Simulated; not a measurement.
BaSnB₂O₆, settings compared

input.yaml:

```yaml
crystal:
  lattice:
    - [2.510004, 4.347452, 0.0]
    - [-2.510004, 4.347452, 0.0]
    - [-2.510004, 1.449147, 5.30761]
  atoms:
    - { symbol: Sn, position: [0.5, 0.0, 0.5] }
    - { symbol: B, position: [0.27, 0.46, 0.81] }
    - { symbol: B, position: [0.73, 0.54, 0.19] }
    - { symbol: O, position: [0.524, 0.243, 0.735] }
    - { symbol: O, position: [0.233, 0.789, 0.735] }
    - { symbol: O, position: [0.978, 0.498, 0.735] }
    - { symbol: O, position: [0.476, 0.757, 0.265] }
    - { symbol: O, position: [0.767, 0.211, 0.265] }
    - { symbol: O, position: [0.022, 0.502, 0.265] }
    - { symbol: Ba, position: [0.0, 0.0, 0.0] }
  symmetry: { tolerance: 0.0003 }
kpoints:
  mp_grid: { grid: [5, 5, 5], shift: [0, 0, 0] }
magnetization:
  spin_polarized: false
scf:
  occupations: { method: fermi_dirac }
hamiltonian:
  pseudopotentials: { kind: paw }
  xc: pbe
basis:
  ecutwfc: 420
output:
  forces: true
  stress: true
  eigenvalues: true
```

The command:

```bash
dft run input.yaml --threads 1 --pin off --max-ram 2560MiB --backend cpu --events-out ev --progress --plain --runs-dir out
```

Origin of the cell: a known structure type with other elements, at an estimated volume, so it need not be a known compound.

The smearing width isn't typed, so it takes its default of 0.1 eV.

Output of this run (shortened):

```
Warning: crystal.lattice misses the space group found at crystal.symmetry.tolerance 3.0e-4 in a digit that the deck types, which is why this is a warning: making the lattice exact moves one o […]
Pseudopotentials: kind: paw
Pseudopotential: Sn, paw, valence charge 14, recommended cutoff 420 eV (normal), Sn.paw
Pseudopotential: B, paw, valence charge 3, recommended cutoff 420 eV (normal), B.paw
Pseudopotential: O, paw, valence charge 6, recommended cutoff 420 eV (normal), O.paw
Pseudopotential: Ba, paw, valence charge 10, recommended cutoff 420 eV (normal), Ba.paw
Functional definition: PBE
  exchange = pbe_x(kappa = kappa, mu = beta*pi^2/3)
  correlation = pbe_c(beta = beta)
Crystal: 10 atoms, lattice volume = 115.835 Å³
Basis set: ecut = 420 eV, 2297 PW (Γ), exchange–correlation on 72×72×90 points (8 copies of the dense FFT grid, shifted against one another)
Bands: 43, of which v1, the nominal top of the filled ones, is band 33 counted from 1 (32 counted from 0)
[… 11 lines left out …]
Initial density: superposition of atomic densities (neutral atoms: chi_scale 0, normalization atom), corrected by the library's trained network
Functional: x = pbe(κ = 0.804, μ = 0.219515), c = pbe(β = 0.066725)
SCF iter   1: F=—  HF=-15691.387411 eV  Δρ=4.37e-3  dr2=1.76e-2  defer=21
SCF iter   2: F=—  HF=-15691.385046 eV  Δρ=1.90e-3  dr2=3.95e-3  defer=29
SCF iter   3: F=—  HF=-15691.385501 eV  Δρ=6.14e-4  dr2=4.04e-4  defer=7
SCF iter   4: F=—  HF=-15691.385583 eV  Δρ=2.07e-4  dr2=4.54e-5  defer=7
SCF iter   5: F=—  HF=-15691.385600 eV  Δρ=1.12e-4  dr2=1.08e-5  defer=7
SCF iter   6: F=—  HF=-15691.385599 eV  Δρ=2.01e-5  dr2=4.34e-7  defer=7
SCF iter   7: F=-15691.385600 eV  HF=-15691.385600 eV  Δρ=5.03e-6  dr2=3.58e-8
SCF 1 converged in 7 iterations: F = -15691.385600 eV  dr2 = 3.58e-8
SCF converged after 7 iterations
Free energy (F): -15691.385600 eV
Harris-Foulkes:  -15691.385600 eV  (|F-HF|=3.42e-8)
Internal energy: -15691.384541 eV  (E = F + TS)
E sigma→0 (E₀):  -15691.385070 eV
Entropy (-TS):   -0.001059 eV (-0.106 meV/atom)
Fermi energy:    8.697768 eV
--- Per-component energies (eV) ---
  E_band       = -123.991837
  E_kinetic    = 1521.203910
  E_local      = -3228.942838  (includes V_loc(G=0)·N_el)
  E_nonlocal   = 341.463727
  E_hartree    = 1370.957646
  E_xc         = -1058.392455
  E_vxc        = -874.594579  (∫ρ·V_xc dr)
  E_paw        = -10477.791113  (= ΣΔE_a)
  E_vpaw       = -625.049407  (= ΣTr[D̂ρ^β])
  E_aug_tail   = 0.014686  (compensation charges beyond the density's cutoff)
  E_ewald      = -4159.898104
  E_smearing   = -0.001059  (= −TS)
  Σ components = -15691.385600   (vs F -15691.385600, Δ=0.00e0)
--- Forces (eV/Å), atoms counted from 1 ---
  atom   1  Sn    -0.000000     0.000000     0.000000
  atom   2  B      0.000000     0.000002    -6.780353
  atom   3  B     -0.000000    -0.000002     6.780353
[… 2 lines left out …]
  atom   6  O     -1.976731     2.487273    -0.421032
  atom   7  O      1.165676     2.955536     0.421034
  atom   8  O     -3.142407    -0.468263     0.421033
  atom   9  O      1.976731    -2.487273     0.421032
  atom  10  Ba     0.000000    -0.000000     0.000000
  max |Σ_I F_I| component: 8.88e-16 eV/Å
--- Stress (GPa, compression-positive) ---
       15.141913      -0.000000      -0.000000
        0.000000      15.141913      -0.000000
        0.000000      -0.000000      15.158777
  P = ⅓ Tr σ = 15.1475 GPa (151.475 kbar)
```

The same input was run again with these changes:

1. `kpoints.mp_grid.grid` [5, 5, 5] → [2, 2, 2]; `basis.ecutwfc` 420 → "700 eV"; `scf.convergence.dr2_threshold` default → 1.0e-09
2. `accuracy` default → medium; `crystal.symmetry` { tolerance: 0.0003 } → { detect: false }
3. `scf.n_extra_bands` default → 32
4. `accuracy` default → medium; `scf.n_extra_bands` default → 16; `kpoints.mp_grid.shift` [0, 0, 0] → [0.5, 0.5, 0.5]

```tsv
run	end	SCF iterations	P (GPa)	max force component (eV/Å)	moment (μB)	ΔE(σ→0) (meV/atom)
base	converged	7	15.15	6.780	–	0
1	converged	9	15.09	6.832	–	3.26
2	converged	8	15.15	6.780	–	0.00
3	converged	7	15.15	6.780	–	0.00
4	converged	8	15.15	6.780	–	-0.03
```

Energies are compared only where functional, datasets, charge and starting cell are the same.

Not properties of the system: run 1 (too coarse or loose: `kpoints.mp_grid.grid` = [2, 2, 2]).

Caveats of the base run: the given cell is far from equilibrium, with atoms too close or a volume far off.

Run 4: the k mesh keeps only part of the crystal's symmetry.

Time of the base run: 15 s on 1 thread of Arm Neoverse N1, on a shared host, peak memory 0.45 GiB, from the program's own first density.
